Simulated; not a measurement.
All numbers below come from DFT PBE, scalar-relativistic, plane waves, PAW. Cutoff 420 eV, Γ-centred meshes of about 0.25 Å⁻¹ or finer for metals and 0.3 Å⁻¹ for insulators (2π included), Gaussian smearing. No spin polarisation.

These are static total energies at zero pressure.

Two relaxed structures of LaTlCl₄:

A.

Space group Amm2 (No. 38). a = 4.302 Å, b = 9.255 Å, c = 12.872 Å, α = 90.00°, β = 90.00°, γ = 90.00°
```
atom  site  symmetry       x       y       z
  La    2b       mm2  0.5000  0.5000  0.9173
  Tl    2a       mm2  0.0000  0.5000  0.2138
  Cl    4d       m.. 0.0000  0.6820  0.8505
  Cl    4e       m.. 0.5000  0.6836  0.0837
```

B.

Space group P2/m (No. 10). a = 6.588 Å, b = 4.438 Å, c = 8.293 Å, α = 90.00°, β = 90.13°, γ = 90.00°
```json
{"atom": "La", "site": "1f", "symmetry": "2/m", "x": "0.0000", "y": "0.5000", "z": "0.5000"}
{"atom": "Tl", "site": "1a", "symmetry": "2/m", "x": "0.0000", "y": "0.0000", "z": "0.0000"}
{"atom": "Cl", "site": "2m", "symmetry": "m", "x": "0.2211", "y": "0.0000", "z": "0.3712"}
{"atom": "Cl", "site": "2n", "symmetry": "m", "x": "0.2154", "y": "0.5000", "z": "0.7831"}
```

Question: Which would you expect to be lower, and how large is the difference?

Answer: B is lower, by 56 meV/atom. A has space group Amm2 (No. 38), 42.7 Å³/atom and a gap of 3.64 eV on its mesh; B has La and Tl ordered on cadmium iodide sites, space group P2/m (No. 10), 40.4 Å³/atom and a gap of 3.65 eV. Counting Cl atoms around La and Tl (those within 1.25 times the shortest such distance or 1.15 times the sum of covalent radii; the shortest distance is added where it is long for a bond), A and B both have La 6, Tl 6 from 3.2 Å. Both come from trial cells of a structure search, whose lowest cell (R-3m, 31.8 Å³/atom) lies 31 meV/atom below the lower of the two.

No dispersion correction is applied, so the spacing and binding between layers, chains or molecules are poorly described (P2/m), and this can change margins and order among such cells. These runs have no spin–orbit coupling, which can matter for Tl. Kohn–Sham gaps at this level usually fall short of measured ones. The missing spin–orbit coupling can work the other way here. Cells relaxed within their symmetry can be saddle points. Some structure types and database cells were kept out of the candidates from the start, so a known form may be missing.

Time and hardware: 3 of the runs behind this (PBE cell relaxation; inputs of 6 atoms) took 76 s to 3.1 min of wall time each, on one thread of Intel Xeon at 2.7 GHz. Launch command: `dft run input.yaml --threads 1 --pin off --max-ram 2560MiB --backend cpu --events-out ev --progress --plain --runs-dir out`. The hosts were shared, so the times are rough. The program was a development build.
